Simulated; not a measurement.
Computed with DFT PBE, scalar-relativistic, plane waves, PAW, and for the lanthanide a 4f-in-core norm-conserving potential. Settings: cutoff 660 eV, Γ-centred meshes spaced at most about 0.3 Å⁻¹, and about 0.25 Å⁻¹ or finer for metals (2π included), Gaussian smearing. No spin polarisation in the final relaxations.

All energies are static (0 K, no zero-point motion). All come from trial cells, and lower structures may exist.

Question: These unrelaxed guesses for NdScSb2 are each relaxed within their symmetry. Order them by the energy at which they end, lowest first.
A.

```
CELL_PARAMETERS angstrom
4.65963 0.00000 0.00000
0.00000 4.65963 0.00000
0.00000 0.00000 5.55196
ATOMIC_POSITIONS crystal
Nd 0.50000 0.50000 0.00000
Sc 0.50000 0.50000 0.50000
Sb 0.00000 0.00000 0.73500
Sb 0.00000 0.00000 0.26500
```

B.

```
CELL_PARAMETERS angstrom
3.69245 0.00000 0.00000
-1.84623 3.19776 0.00000
0.00000 0.00000 7.43210
ATOMIC_POSITIONS crystal
Nd 0.00000 0.00000 0.00000
Sc 0.00000 0.00000 0.50000
Sb 0.33333 0.66667 0.24963
Sb 0.66667 0.33333 0.75037
```

C.

```
CELL_PARAMETERS angstrom
3.49953 0.00000 0.00000
-1.74976 3.03068 0.00000
0.00000 0.00000 9.49710
ATOMIC_POSITIONS crystal
Nd 0.00000 0.00000 0.50000
Sc 0.66667 0.33333 0.00000
Sb 0.66667 0.33333 0.32474
Sb 0.66667 0.33333 0.67526
```

Answer: B (ends in P-3m1, 0 meV/atom), A (ends in P4/mmm, 219 meV/atom), C (ends in P-6m2, 0.79 eV/atom).

These runs have no spin–orbit coupling, which can matter for Sb. Cells relaxed within their symmetry can be saddle points. Some types were kept out of the candidates beforehand, so the set may lack a known form.

The lanthanide is trivalent by construction, without f bands, f moments or other valences.

Timing: 3 of the runs behind this (PBE cell relaxation; inputs of 4 atoms) needed 2.1 to 4.8 min of wall time each, on one thread of Arm Neoverse V2. Launch command: `dft run input.yaml --threads 1 --pin off --max-ram 2560MiB --backend cpu --events-out ev --progress --plain --runs-dir out`. The hosts were shared with other jobs. The program was a development build.
